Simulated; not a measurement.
Level of theory: DFT PBE, scalar-relativistic, plane waves, PAW. Cutoff 420 eV, Γ-centred meshes of about 0.25 Å⁻¹ or finer for metals and 0.3 Å⁻¹ for insulators (2π included), Gaussian smearing. Collinear spin where magnetic atoms keep a moment.

Relaxed structures of Li₂RuBr₃, with energies over the first row. Coordination counts Br atoms around Li and Ru (those within 1.25 times the shortest such distance or 1.15 times the sum of covalent radii).

```json
{"#": "1", "form": "P-4m2", "sites": "Li 2g; Ru 1b; Br 2g, 1a", "V (Å³/atom)": "24.9", "coordination": "Li 5, Ru 4", "ΔE (meV/atom)": "0", "moments": "ferromagnetic moments up to 1.8 μB"}
{"#": "2", "form": "P-4m2", "sites": "Li 2g; Ru 1c; Br 2g, 1a", "V (Å³/atom)": "25.7", "coordination": "Li 3, Ru 4", "ΔE (meV/atom)": "11", "moments": "ferromagnetic moments up to 0.5 μB"}
{"#": "3", "form": "R-3m", "sites": "Li 6c; Ru 3a; Br 9d", "V (Å³/atom)": "27.2", "coordination": "Li 3, Ru 6", "ΔE (meV/atom)": "69", "moments": "ferromagnetic moments up to 1.4 μB"}
```

A further structure, relaxed alike (ferromagnetic moments up to 2.5 μB):

```cif
data_structure
_symmetry_space_group_name_H-M 'P 1'
_symmetry_Int_Tables_number 1
_cell_length_a 3.8145
_cell_length_b 3.8145
_cell_length_c 9.9773
_cell_angle_alpha 90.000
_cell_angle_beta 90.000
_cell_angle_gamma 120.000
_cell_volume 125.73
loop_
_atom_site_label
_atom_site_type_symbol
_atom_site_fract_x
_atom_site_fract_y
_atom_site_fract_z
_atom_site_occupancy
Li1 Li 0.66667 0.33333 0.66022 1
Li2 Li 0.33333 0.66667 0.33977 1
Ru1 Ru 0.00000 0.00000 0.00000 1
Br1 Br 0.66667 0.33333 0.17663 1
Br2 Br 0.33333 0.66667 0.82337 1
Br3 Br 0.00000 0.00000 0.50000 1
```

**Question.** Place it among the others.

**Answer.** It is the lowest, 49 meV/atom below row 1, with space group P-3m1 (No. 164) and 21.0 Å³/atom. Counting Br atoms around Li and Ru, this cell has Li 6, Ru 6 and row 1 has Li 5, Ru 4. Li has 6 Br at 2.72–2.74 Å; Ru is surrounded by 6 Br at 2.82 Å; around Br on a site of symmetry 3m lie 3 Li at 2.74 Å and 3 Ru at 2.82 Å; Br on a site of symmetry -3m is surrounded by 6 Li at 2.72 Å.

The k mesh leaves some 4 meV/atom of noise in the energy of each metallic cell. No dispersion correction is applied, so the spacing and binding between layers, chains or molecules are poorly described (P-4m2 at 24.9 Å³/atom), and this can change margins and order among such cells. Another magnetic order may lie lower. Cells relaxed within their symmetry can be saddle points. Some types were kept out of the candidates beforehand, so the set may lack a known form.

Cost: 4 of the runs behind this (PBE cell relaxation; inputs of 6 atoms) needed 14 to 84 s of wall time each, on one thread of AMD EPYC 9R45 (Zen 5). Launch command: `dft run input.yaml --threads 1 --pin off --max-ram 2560MiB --backend cpu --events-out ev --progress --plain --runs-dir out`. The hosts were shared, so the times are rough. The program was a development build.
